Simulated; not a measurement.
Computed with an electronic-structure code, DFT PBE, scalar-relativistic, plane waves, PAW. Settings: cutoff 420 eV, Γ-centred meshes spaced at most about 0.3 Å⁻¹, and about 0.25 Å⁻¹ or finer for metals (2π included), Gaussian smearing. Spin is collinear.

These are static total energies at zero pressure.

Two relaxed structures of ZrMoSe₄:

A. (parallel moments up to 2.0 μB)

```xyz
6
Lattice="0.0000 4.8877 4.8877 4.8877 0.0000 4.8877 4.8877 4.8877 0.0000" Properties=species:S:1:pos:R:3 pbc="T T T"
Zr    0.0000    0.0000    0.0000
Se    6.2236    6.2236    6.2236
Se    6.2236    3.5517    3.5517
Se    3.5517    3.5517    6.2236
Se    3.5517    6.2236    3.5517
Mo    4.8877    4.8877    4.8877
```

B. (parallel moments up to 2.1 μB, with smaller opposite ones on Zr)

```xyz
6
Lattice="0.0000 3.9229 3.9229 3.9229 0.0000 3.9229 3.9229 3.9229 0.0000" Properties=species:S:1:pos:R:3 pbc="T T T"
Zr    5.8843    5.8843    5.8843
Mo    3.9229    3.9229    3.9229
Se    2.9402    0.9827    2.9402
Se    0.9827    0.9827    0.9827
Se    0.9827    2.9402    2.9402
Se    2.9402    2.9402    0.9827
```

Question: Which form is favoured at zero pressure, and by what margin per atom?

Answer: A is lower, by 211 meV/atom. A has space group F-43m (No. 216), 38.9 Å³/atom and no gap on its mesh; B has space group F-43m (No. 216), 20.1 Å³/atom and no gap. Counting Se atoms around Mo and Zr (those within 1.25 times the shortest such distance or 1.15 times the sum of covalent radii; the shortest distance is added where it is long for a bond), A has Zr 12 from 4.0 Å, Mo 4 and B has Zr 12, Mo 12 from 3.3 Å. The lower one is the more open, so pressure narrows the difference. Even the lower one lies +0.63 eV/atom against the reference forms of the elements (uncorrected), so neither is stable at this level. Both come from invented guesses. The lowest form computed isn't among them: it has space group P4/mmm (No. 123), 25.1 Å³/atom and lies 1.27 eV/atom below the best shown.

Another magnetic order may lie lower. Cells relaxed within their symmetry can be saddle points. Some candidate types were left out of the draw beforehand, so a known form may be missing.
